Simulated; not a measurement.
A run on In3As2N as one 6-atom ordering (I-4m2) on the zincblende lattice left the output below. The geometry is the r2SCAN minimum.

The cell given to it:
```xyz
6
Lattice="-2.0351 2.0351 8.5014 2.0351 -2.0351 8.5014 2.0351 2.0351 -8.5014" Properties=species:S:1:pos:R:3 pbc="T T T"
N     0.0000    0.0000    0.0000
In    0.0000    2.0351    1.0306
As    0.0000    0.0000   11.1450
In    2.0351    0.0000    4.2507
As    0.0000    0.0000    5.8578
In    0.0000    2.0351    7.4708
```

Abridged output:
```
scf.n_extra_bands = 5 over 37 filled bands (N_el = 74.0): the run solves 42 bands
Crystal: 6 atoms, lattice volume = 140.842 Å³
Basis set: ecut = 420 eV, 2753 PW (Γ), FFT grids on a1+a3, a2+a3, a3
Bands: 42, of which v1, the nominal top of the filled ones, is band 37 counted from 1 (36 counted from 0)
Symmetry: 8 space group operations
Space group: I-4m2 (ITA 119)
k-points: 59 of 512 (time reversal used)
preconditioner: auto → LDOS  [metal: Δε(μ)=0.027 eV  σ=0.020 eV  ℏωp=23.0 eV  β→1.0]
SCF 1 converged in 8 iterations: F = -26889.543100 eV  dr2 = 1.76e-8
NSCF: frozen V_eff on 94 k-points
SCF converged after 8 iterations
Free energy (F): -26889.543100 eV
Internal energy: -26889.542535 eV  (E = F + TS)
E sigma→0 (E₀):  -26889.542817 eV
Entropy (-TS):   -0.000565 eV (-0.094 meV/atom)
Fermi energy:    8.433732 eV
--- Forces (eV/Å), atoms counted from 1 ---
  atom   1  N       0.00000      0.00000      0.00000
  atom   2  In      0.00000      0.00000    -0.03053
  atom   3  As      0.00000      0.00000      0.01894
  atom   4  In      0.00000      0.00000      0.00000
  atom   5  As      0.00000      0.00000    -0.01894
  atom   6  In      0.00000      0.00000      0.03053
--- Stress (GPa, compression-positive) ---
        2.442740       0.000000       0.000000
        0.000000       2.442740       0.000000
        0.000000       0.000000       2.569058
  P = ⅓ Tr σ = 2.4848 GPa (24.848 kbar)
--- Band table (eV; the first three rows and the last of 59) ---
  k-point 0: bands = […, 5.6213, 7.0121, 7.0121, 7.3881, 8.1241, 8.4344, 8.4344, 10.8569, 10.8584, 11.2127, …]
  k-point 1: bands = […, 5.5834, 6.4890, 6.5742, 6.8592, 7.7659, 7.9645, 9.1426, 11.4251, 11.7393, 12.1191, …]
  k-point 2: bands = […, 4.9518, 5.4194, 6.6153, 6.6789, 6.9859, 7.3140, 10.1721, 11.1141, 11.4234, 11.6503, …]
  k-point 58: bands = […, 5.5431, 6.4299, 7.3689, 7.3689, 8.0965, 8.0965, 9.6852, 10.3392, 10.7959, 11.0793, …]
```

Question: What input produced it? Give the YAML, leaving the band path aside.

Answer:
```yaml
crystal:
  # lattice and atoms as above
kpoints:
  mp_grid: { grid: [8, 8, 8] }
hamiltonian:
  xc: pbe
scf:
  occupations: { method: fermi_dirac, width: 0.02 }
  n_extra_bands: 5
output:
  forces: true
  stress: true
  eigenvalues: true
```
There is no exchange loop, so no exact exchange. The compression on the r2SCAN cell fits PBE, which tends to larger cells. A single point prints forces and stress when the output block asks for them. The lines shown narrow the functional down without fixing it; this is the one that was run. This is the file that was run, less any keys that only write grids; thresholds and some counts can't be read off the log exactly.

PBE gives no gap: the lowest nominally empty band dips 0.03 eV below the top of the last filled one (its bottom at Γ–M (0.20 of the way from Γ), the top at Γ), so the cell is a metal or semimetal at this level.

Command: `dft run input.yaml --threads 4 --pin off --max-ram 6451MiB --backend cpu --events-out ev --progress --plain --runs-dir out`. Wall time 17 s on 4 threads of Arm Neoverse V2, on a shared host, load about 0.4 per core; peak host memory 0.64 GiB.

Note: simulated data, non-magnetic, for a generated structure that need not be the stable one.

No spin-orbit coupling is included; it can move band edges with weight on the heavy atoms by tenths of an eV.
